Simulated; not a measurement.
# Ca₂GeN₂: rattling a relaxed structure

The structure comes from a proposed guess, relaxed at this level; another structure or a mixture of phases may lie lower.

The calculation used DFT PBE, scalar-relativistic, plane waves, PAW. Plane waves to 420 eV, a k mesh through Γ of 14×14×14 on the computed 5-atom cell and Gaussian smearing (0.01 eV); no spin polarisation.

The cell below (5 atoms, space group Imm2 (No. 44)) is relaxed within its symmetry.

```xyz
5
Lattice="-1.7824 6.1186 1.8691 1.7824 -6.1186 1.8691 1.7824 6.1186 -1.8691" Properties=species:S:1:pos:R:3 pbc="T T T"
Ca    0.0000    4.1739    0.0867
Ca    0.0000    8.0632    0.0867
Ge    0.0000    0.0000    0.4321
N     1.7824    4.3363    1.7531
N     1.7824   -4.3363    1.7531
```

For the test a repeat of it with 10 atoms (edges 3.74, 6.64, 7.13 Å) was strained at random (σ = 1.5 % a component), the atoms were moved at random (σ = 0.05 Å), and all was relaxed again on a coarse 6×6×4 mesh (in the run’s order of axes) with 0.20 eV smearing, with no symmetry imposed.

**Question.** What happens?

**Answer.** It doesn't return. The energy falls by 9 meV/atom on that mesh, the volume changes by 0.6 %, and the end has space group Fmm2 (No. 42) at a loose tolerance. Relaxed again on a 10×10×10 mesh with 0.01 eV smearing, the new structure lies 8 meV/atom below the first (mesh in the axes of the run's cell; the cell below is made exact in the group named). Space group Fmm2 (No. 42), orthorhombic, a = 5.124 Å, b = 12.254 Å, c = 5.220 Å. Ca is surrounded by 2 N at 2.41–2.43 Å, 2 N at 2.58 Å, 1 N at 2.81 Å, 1 Ge at 2.93 Å and 2 Ge at 3.26 Å; Ge is surrounded by 2 N at 1.87 Å, 2 Ca at 2.93 Å and 4 Ca at 3.26 Å; N is surrounded by 1 Ge at 1.87 Å, 2 Ca at 2.41–2.43 Å, 2 Ca at 2.58 Å and 1 Ca at 2.81 Å.

```cif
data_structure
_symmetry_space_group_name_H-M 'P 1'
_symmetry_Int_Tables_number 1
_cell_length_a 6.6597
_cell_length_b 3.6572
_cell_length_c 6.6410
_cell_angle_alpha 74.321
_cell_angle_beta 31.920
_cell_angle_gamma 73.759
_cell_volume 81.94
loop_
_atom_site_label
_atom_site_type_symbol
_atom_site_fract_x
_atom_site_fract_y
_atom_site_fract_z
_atom_site_occupancy
Ca1 Ca 0.35908 0.67922 0.32078 1
Ca2 Ca 0.67922 0.35908 0.64092 1
Ge1 Ge 0.10251 0.10251 0.89749 1
N1 N 0.83871 0.12647 0.87353 1
N2 N 0.12647 0.83871 0.16129 1
```

Wall time of the runs, where recorded: PBE single point (10 atoms), 47 s; PBE cell relaxation (3 runs, 5 to 10 atoms), 3 to 12 min each. They ran on one thread of Arm Neoverse V2. Launch command: `dft run input.yaml --threads 1 --pin off --max-ram 2560MiB --backend cpu --events-out ev --progress --plain --runs-dir out`. Each time covers all that its run computed. The hosts were shared, and the program was a development build.
